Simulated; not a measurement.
Theory: DFT PBE, scalar-relativistic, plane waves, PAW. Settings: cutoff 420 eV, Γ-centred meshes spaced at most about 0.3 Å⁻¹ (2π included), Gaussian smearing. No spin polarisation in the final relaxations.

These are static total energies at zero pressure. All come from trial cells, and lower structures may exist.

Question: Which of these relaxed structures of HfSn₃O₈ is the lowest in energy?
A.

```
CELL_PARAMETERS angstrom
3.68027 -5.13421 0.00000
3.68027 5.13421 0.00000
0.00000 0.00000 3.58224
ATOMIC_POSITIONS crystal
Hf 0.00000 0.00000 0.00000
Sn 0.00000 0.50000 0.50000
Sn 0.50000 0.00000 0.50000
Sn 0.50000 0.50000 0.00000
O 0.87557 0.12443 0.50000
O 0.87528 0.62681 0.00000
O 0.37319 0.12472 0.00000
O 0.37421 0.62579 0.50000
O 0.62579 0.37421 0.50000
O 0.62681 0.87528 0.00000
O 0.12472 0.37319 0.00000
O 0.12443 0.87557 0.50000
```

B.

```
CELL_PARAMETERS angstrom
5.66322 -2.01068 0.00000
5.66322 2.01068 0.00000
-2.87429 0.00000 7.51450
ATOMIC_POSITIONS crystal
Hf 0.12013 0.12013 0.06151
Sn 0.37628 0.37628 0.43828
Sn 0.37028 0.37028 0.93759
Sn 0.12660 0.12660 0.56251
O 0.56959 0.56959 0.03615
O 0.17487 0.17487 0.33616
O 0.17124 0.17124 0.83793
O 0.57691 0.57691 0.53760
O 0.32578 0.32578 0.66325
O 0.91840 0.91840 0.96193
O 0.92608 0.92608 0.46354
O 0.32309 0.32309 0.16356
```

Answer: B. It has Hf and Sn ordered on anatase sites, space group Cm (No. 8); the next, A, with Hf and Sn ordered on fluorite sites, space group Cmmm (No. 65), lies 177 meV/atom higher. Counting O atoms around Hf and Sn (those within 1.25 times the shortest such distance or 1.15 times the sum of covalent radii, 1.27 where that leaves under three), the lowest has Hf 6, Sn 6 and the next has Hf 8, Sn 8.

These runs have no spin–orbit coupling, which can matter for Hf. Cells relaxed within their symmetry can be saddle points. The Cm cell of HfSn3O8 came from shaking the Cmmm one. Some candidate types were left out of the draw beforehand, so a known form may be missing.

Run times: of two of the runs behind this (PBE cell relaxation; inputs of 12 atoms), the shorter took 5.6 min of wall time and the longer 13 min, on one thread of Intel Xeon at 2.5 GHz (Skylake/Cascade Lake). Launch command: `dft run input.yaml --threads 1 --pin off --max-ram 2560MiB --backend cpu --events-out ev --progress --plain --runs-dir out`. The hosts were shared with other jobs. The program was a development build.
